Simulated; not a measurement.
Theory: DFT PBE, scalar-relativistic, plane waves, PAW. Cutoff 420 eV, Γ-centred meshes of about 0.25 Å⁻¹ or finer for metals and 0.3 Å⁻¹ for insulators (2π included), Gaussian smearing. No spin polarisation.

A search over trial structures of Ca2GeN2 gave this relaxed cell.

```xyz
5
Lattice="-1.7824 6.1186 1.8691 1.7824 -6.1186 1.8691 1.7824 6.1186 -1.8691" Properties=species:S:1:pos:R:3 pbc="T T T"
Ca    0.0000    4.1739    0.0867
Ca    0.0000    8.0632    0.0867
Ge    0.0000    0.0000    0.4321
N     1.7824    4.3363    1.7531
N     1.7824   -4.3363    1.7531
```

Wave vectors count in units of this cell's reciprocal vectors.

Problem. Is it a true minimum?

Solution. No. The phonons at Γ go imaginary, to 98i cm⁻¹ at q = (0.00, 0.00, 0.00). With atoms moved at random and symmetry off, it falls by 8 meV/atom into Fmm2 (No. 42). Conventional cell: a = 5.124 Å, b = 12.254 Å, c = 5.220 Å. Around Ca lie 2 N at 2.41–2.43 Å, 2 N at 2.58 Å, 1 N at 2.81 Å, 1 Ge at 2.93 Å and 2 Ge at 3.26 Å; Ge is surrounded by 2 N at 1.87 Å, 2 Ca at 2.93 Å and 4 Ca at 3.26 Å; around N lie 1 Ge at 1.87 Å, 2 Ca at 2.41–2.43 Å, 2 Ca at 2.58 Å and 1 Ca at 2.81 Å.

```
CELL_PARAMETERS angstrom
0.00000 6.12692 2.60994
2.56194 0.00000 2.60994
2.56194 6.12692 0.00000
ATOMIC_POSITIONS crystal
Ca 0.35908 0.67922 0.32078
Ca 0.67922 0.35908 0.64092
Ge 0.10251 0.10251 0.89749
N 0.83871 0.12647 0.87353
N 0.12647 0.83871 0.16129
```

Wall time of the runs, where recorded: PBE cell relaxation (2 runs, 5 atoms), 3 to 11 min each on one thread; PBE phonon run, 15 min on 3 threads. They ran on Arm Neoverse V2. Launch command of the longest: `dft run input.yaml --threads 3 --pin off --max-ram 7680MiB --backend cpu --events-out ev --progress --plain --runs-dir out`. This isn't a like-for-like benchmark. The hosts were shared, and the program was a development build.
